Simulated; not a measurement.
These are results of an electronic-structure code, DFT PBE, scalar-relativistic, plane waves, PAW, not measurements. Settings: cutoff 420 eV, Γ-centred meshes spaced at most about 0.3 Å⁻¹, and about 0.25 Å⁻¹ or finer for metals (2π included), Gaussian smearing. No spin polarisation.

Each guess is relaxed in cell and atoms at zero pressure, on a coarse mesh first where it starts far from rest and then on a converged one. The steps can't lower the symmetry of the start, but it can rise. Energies are static (0 K, no zero-point motion).

Two unrelaxed guesses for Ca4Zn3:

A.

```xyz
7
Lattice="5.1748 0.0000 0.0000 -2.5874 4.4815 0.0000 0.0000 0.0000 7.1302" Properties=species:S:1:pos:R:3 pbc="T T T"
Ca    0.0000    0.0000    3.5651
Ca    2.5874    0.0000    0.0000
Ca   -1.2937    2.2407    0.0000
Ca    1.2937    2.2407    0.0000
Zn    0.0000    2.9877    3.5651
Zn    2.5874    1.4938    3.5651
Zn    0.0000    0.0000    0.0000
```

B.

```xyz
7
Lattice="4.8429 0.0000 0.0000 0.0000 4.8429 0.0000 0.0000 0.0000 4.8429" Properties=species:S:1:pos:R:3 pbc="T T T"
Ca    2.4215    2.4215    2.4215
Ca    2.4215    0.0000    0.0000
Ca    0.0000    2.4215    0.0000
Ca    0.0000    0.0000    2.4215
Zn    2.4215    2.4215    0.0000
Zn    0.0000    2.4215    2.4215
Zn    2.4215    0.0000    2.4215
```

Task: Where do they end, and which end is lower?

Result: B ends lower, by 90 meV/atom. A: P6/mmm at 23.6 Å³/atom → P6/mmm at 30.4 Å³/atom; B: Pm-3m at 16.2 Å³/atom → Pm-3m at 32.2 Å³/atom. Counting all near atoms (those within 1.25 times the shortest distance at each site; a plus sign parts nearer from farther groups; a slash parts the counts of unlike sites), the end of A has Ca 2/10, Zn 2+6/6+6 and the end of B has Ca 4/6, Zn 6. End of A. Conventional cell: a = 6.707 Å, c = 5.456 Å. Ca on a site of symmetry 6/mmm is surrounded by 2 Zn at 2.73 Å and 6 Zn at 3.87 Å; Ca on a site of symmetry mmm is surrounded by 6 Zn at 3.35 Å and 4 Ca at 3.35 Å; Zn on a site of symmetry -6m2 has 6 Ca at 3.35 Å, 3 Ca at 3.87 Å and 3 Zn at 3.87 Å; 1 more site not described. End of B. Conventional cell: a = 6.087 Å. Ca on a site of symmetry m-3m is surrounded by 6 Zn at 3.04 Å; Ca on a site of symmetry 4/mmm has 4 Zn at 3.04 Å; Zn is surrounded by 6 Ca at 3.04 Å.

Ends held by symmetry can be saddle points.
